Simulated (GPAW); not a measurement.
Runs of GPAW 26.7.0 on AgAu. The structure is tetragonal, space group P4/mmm (No. 123). Conventional cell: a = 3.057 Å, b = 3.057 Å, c = 4.295 Å, α = 90.00°, β = 90.00°, γ = 90.00°. Ag (site symmetry 4/mmm) has 8 Au at 3.05 Å and 4 Ag at 3.06 Å as nearest neighbours. Au (site symmetry 4/mmm) has 8 Ag at 3.05 Å and 4 Au at 3.06 Å as nearest neighbours. The cell was built by a generator and needn't be a form met in nature.

| potentials or basis | data set | gap on the mesh (eV) | pressure (GPa) |
| --- | --- | --- | --- |
| PAW data sets generated in the run's folder for this functional, pw | - | none | -18.4 |
| the program's PAW data sets (release 1.2.1) made for this functional, other valence, pw | Ag 11 | none | -17.9 |
| the program's PAW data sets (release 1.2.1) made for this functional, pw | - | none | -18.4 |
| JTH PAW 2.0, LDA, pw | Ag jth, Au jth | none | (a) |

Alike in all rows: task single point; level LDA; no spin polarisation; cell as given; k mesh 9 × 9 × 6; cutoff (eV) 600; smearing fermi-dirac 0.05 eV.

Question: Fill in the values left out.

Answer: (a) -19.2.

Caveats: with these Cu and Au data sets, volumes or pressures lay over 1.5 % or 2 GPa off other programs in two to four cells of ten (some runs); the program truncates these outside data sets (some runs).

A k mesh can miss the band edges, and the runs leave out spin-orbit coupling on Ag, Au.

A gap of «none» marks a metal or a gap under the smearing width.

The runs don't all hold the same shells in valence.

Runs at the PBE level aren't shown here.

Cost: 4 timed runs behind this (LDA single point; inputs of 2 atoms) took 24 to 31 s of wall time each, on one thread of Intel Xeon Platinum 8488C (Sapphire Rapids). The hosts were shared, so the times are rough.
